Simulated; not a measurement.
Theory: DFT PBE, scalar-relativistic, plane waves, PAW. All cells share a 420 eV cutoff and Γ-centred k meshes spaced about 0.3 Å⁻¹ or finer (0.25 for metals, 2π included). No spin polarisation.

These are static total energies at zero pressure.

Compare these two cells of Sn2H3Br, each relaxed at this level.

1.

```xyz
6
Lattice="3.5048 0.0000 0.0000 0.0000 4.0226 0.0000 0.0000 0.0000 11.0460" Properties=species:S:1:pos:R:3 pbc="T T T"
Sn    1.7524    0.0000    2.6347
Sn    0.0000    0.0000    5.2869
H     0.0000    2.0113   10.6736
H     0.0000    2.0113    9.9224
H     1.7524    2.0113    3.3388
Br    1.7524    2.0113    6.8045
```

2.

```xyz
6
Lattice="5.8094 0.0000 0.0000 0.0000 4.8064 0.0000 -0.0586 0.0000 6.1296" Properties=species:S:1:pos:R:3 pbc="T T T"
Sn    0.1391    0.0000    5.7917
Sn    1.6475    2.4032    0.0589
H     4.7389    0.0000    0.8353
H     5.2432    0.0000    4.2186
H     3.1936    2.4032    5.5388
Br    2.2205    2.4032    2.5644
```

**Question.** Which form is favoured at zero pressure, and by what margin per atom?

**Answer.** Cell 2 is lower, by 72 meV/atom. Cell 1 has space group Pmm2 (No. 25), 26.0 Å³/atom and no gap on its mesh; cell 2 has space group Pm (No. 6), 28.5 Å³/atom and a gap of 1.48 eV. Counting Br or H atoms around Sn (for each partner element, those within 1.25 times its shortest distance or 1.15 times the sum of covalent radii, where it is the nearest in units of that sum or under 1.3; a slash parts the counts of unlike sites), cell 1 has Sn 2/4 and cell 2 has Sn 2. Cell 1 holds H–H pairs as short as in free H₂ molecules (shortest 0.75 Å); in cell 2 the shortest H–H distance is 2.80 Å. Both come from trial cells of a structure search, whose lowest cell (P3m1, 31.5 Å³/atom) lies 105 meV/atom below the lower of the two.

Weakly bound directions are ill-defined at this level, which has no dispersion term (Pmm2, Pm), and this can change margins and order among such cells. Kohn–Sham gaps at this level usually fall short of measured ones. With hydrogen, zero-point motion can shift such differences by 10 meV/atom or more. Cells relaxed within their symmetry can be saddle points. Some candidate types were left out of the draw beforehand, so a known form may be missing.

Cost: 3 of the runs behind this (PBE cell relaxation; inputs of 6 atoms) took 38 s to 2 min of wall time each, on one thread of Intel Xeon at 2.5 GHz (Skylake/Cascade Lake). Launch command: `dft run input.yaml --threads 1 --pin off --max-ram 2560MiB --backend cpu --events-out ev --progress --plain --runs-dir out`. The hosts were shared with other jobs. The program was a development build.
